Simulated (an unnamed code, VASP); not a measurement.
## Two plane-wave programs on Ca4F

```
Ca F
1.0
     4.79510    0.00000    0.00000
     0.00000    4.79510    0.00000
     0.00000    0.00000    4.79510
Ca F
4 1
Cartesian
  0.0000 0.0000 0.0000
  2.3975 2.3975 0.0000
  2.3975 0.0000 2.3975
  0.0000 2.3975 2.3975
  2.3975 2.3975 2.3975
```

Change from the starting cell: species swapped into the Mn4N type (Pm-3m, No. 221).

Alike in both runs: task relaxation of cell and atoms; functional PBE; k mesh 4 × 4 × 4; occupations gaussian, width 0.1 eV; no spin polarisation.

```csv
,VASP,unnamed code
version,VASP 6.6.1,unnamed code
potentials or method,"VASP PAW PBE potentials, release 64 (Ca_sv, F)","scalar-relativistic, plane waves, PAW"
plane-wave cutoff (eV),600,420
valence electrons in the cell,47,47
```

|  | VASP | unnamed code | unnamed code less VASP |
| --- | --- | --- | --- |
| gap on the k mesh at the Fermi level, each at its own relaxed structure (eV) | none | none | - |
| relaxed volume (Å³/atom) | 31.80 | 31.90 | +0.102 |
| relaxed cell length with the largest relative difference (Å) | 5.417 | 5.423 | +0.0058 |
| energy change over the relaxation (meV/atom) | -372 | -371 | +1.2 |

A gap of «none» marks a metal or a gap that the smearing closes.

Caveats: the volume moved by over 15 %; an odd number of electrons without spin polarisation forces a metal; a magnetic or distorted state may lie lower.

How long it took:

|  | VASP | unnamed code |
| --- | --- | --- |
| wall time | not given | 10 s |
| run on | 1 core | 1 thread |
| processor | Intel Xeon 6975P-C (Granite Rapids) | Intel Xeon 6975P-C (Granite Rapids) |
| launch command | `mpirun -np 1 vasp_std > vasp.out` | `dft run input.yaml --threads 1 --pin off --max-ram 2048MiB --backend cpu --events-out ev --progress --plain --runs-dir out` |

Each time is that of a single run on a shared host, so it is rough. The unnamed code's time covers its whole relaxation, of 8 steps. The unnamed code was a development build. These times show the scale of the cost.
